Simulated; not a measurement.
Level of theory: DFT PBE, scalar-relativistic, plane waves, PAW, and for the lanthanide a 4f-in-core norm-conserving potential. All cells share a 690 eV cutoff and Γ-centred k meshes spaced at most about 0.3 Å⁻¹ (about 0.25 or finer for metals, 2π included). No spin polarisation.

All energies are static (0 K, no zero-point motion).

Two relaxed structures of LiTmH4:

1.

```cif
data_structure
_symmetry_space_group_name_H-M 'P4/mmm'
_symmetry_Int_Tables_number 123
_cell_length_a 3.5564
_cell_length_b 3.5564
_cell_length_c 4.9179
_cell_angle_alpha 90.000
_cell_angle_beta 90.000
_cell_angle_gamma 90.000
_cell_volume 62.20
loop_
_atom_site_label
_atom_site_type_symbol
_atom_site_symmetry_multiplicity
_atom_site_Wyckoff_symbol
_atom_site_fract_x
_atom_site_fract_y
_atom_site_fract_z
_atom_site_occupancy
Li1 Li 1 a 0.00000 0.00000 0.00000 1
Tm1 Tm 1 d 0.50000 0.50000 0.50000 1
H1 H 4 i 0.50000 0.00000 0.74895 1
```

2.

```cif
data_structure
_symmetry_space_group_name_H-M 'Pmn2_1'
_symmetry_Int_Tables_number 31
_cell_length_a 3.4357
_cell_length_b 5.6921
_cell_length_c 6.0650
_cell_angle_alpha 90.000
_cell_angle_beta 90.000
_cell_angle_gamma 90.000
_cell_volume 118.61
loop_
_atom_site_label
_atom_site_type_symbol
_atom_site_symmetry_multiplicity
_atom_site_Wyckoff_symbol
_atom_site_fract_x
_atom_site_fract_y
_atom_site_fract_z
_atom_site_occupancy
Li1 Li 2 a 0.00000 0.50447 0.07265 1
Tm1 Tm 2 a 0.00000 0.96221 0.72474 1
H1 H 2 a 0.50000 0.19145 0.68362 1
H2 H 2 a 0.00000 0.12740 0.41609 1
H3 H 2 a 0.50000 0.83556 0.52491 1
H4 H 2 a 0.50000 0.41331 0.23301 1
```

Task: Which is lower in energy, and by how much?

Result: Cell 2 is lower, by 129 meV/atom. Cell 1 has space group P4/mmm (No. 123), 10.4 Å³/atom and no gap on its mesh; cell 2 has space group Pmn2_1 (No. 31), 9.9 Å³/atom and a gap of 2.15 eV. Counting H atoms around Li and Tm (those within 1.25 times the shortest such distance or 1.15 times the sum of covalent radii, 1.27 where that leaves under three), cell 1 has Li 8, Tm 8 and cell 2 has Li 5, Tm 9. The denser one is the lower, and pressure would at first widen the difference. In cell 1, around Li lie 8 H at 2.16 Å; Tm is surrounded by 8 H at 2.16 Å; around H lie 2 Tm at 2.16 Å, 2 Li at 2.16 Å and 6 H at 2.45–2.51 Å. In cell 2, Li is surrounded by 5 H at 1.86–2.11 Å, 2 H at 2.87 Å, 1 H at 2.99 Å and 3 Tm at 3.30–3.35 Å; Tm has 9 H at 2.09–2.22 Å, 1 H at 2.92 Å and 3 Li at 3.30–3.35 Å; around H on its first site lie 1 Li at 1.86 Å, 2 Tm at 2.17 Å and 4 H at 2.24–2.39 Å; 3 more sites not described. Origin: cell 1, invented; cell 2, invented, then shaken at random and relaxed again.

Kohn–Sham gaps at this level usually fall short of measured ones. With hydrogen, zero-point motion can shift such differences by 10 meV/atom or more. Cells relaxed within their symmetry can be saddle points.

The lanthanide is trivalent by construction, without f bands, f moments or other valences.
